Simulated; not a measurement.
**CsH: electron density at the nuclei under pressure**

```xyz
2
Lattice="0.0000 3.4998 3.4998 3.4998 0.0000 3.4998 3.4998 3.4998 0.0000" Properties=species:S:1:pos:R:3 pbc="T T T"
Cs    0.0000    0.0000    0.0000
H     1.7499    1.7499    1.7499
```

Atom numbers follow the list: Cs1, H2.

The cell was built from the zincblende type and relaxed in the same program, and has space group F-43m; it needn't be a known or the stable phase.

No spin–orbit coupling, which matters for the heavy atoms here.

Method: DFT, PBE, all-electron PAW with datasets made for the crystal, scalar-relativistic.

Settings: a Γ-centred 11×11×11 k mesh, Fermi–Dirac smearing of 0.05 eV, cutoff 160 eV (chosen by the program for this cell), no spin polarisation.

The contact density is the mean electron density over the nuclear volume; its changes follow the s electrons' response to bonding and compression. Changes below are taken from the unscaled cell, where it is 1.90032e+06 e/Å³ at Cs1, 2.5804 e/Å³ at H2.

```csv
V/V(cell),P (GPa),Δρ(0) Cs1 (e/Å³),Δρ(0) H2 (e/Å³)
0.9405,0.4,?,0.03
1.0000,0.0,0.00,0.00
1.0600,-0.3,?,-0.03
```

**Question.** What belongs in the row "0.9405", column "Δρ(0) Cs1 (e/Å³)"?

**Answer.** 1.49.

**Question.** Fill in "Δρ(0) Cs1 (e/Å³)" for the row "1.0600".

**Answer.** -1.31.

The datasets are made afresh for each cell, so very small changes are uncertain. Scalar relativity leaves out the p1/2 density at heavy nuclei.

Cost: 3 timed runs behind this (inputs of 2 atoms) needed 9.7 to 20 s of wall time each, on one thread of Intel Xeon Platinum 8259CL (Skylake/Cascade Lake). Launch command: `dft run input.yaml --threads 1 --pin off --max-ram 2048MiB --backend cpu --events-out ev --progress --plain --runs-dir out`. The hosts were shared, so the times are rough. The program was a development build.
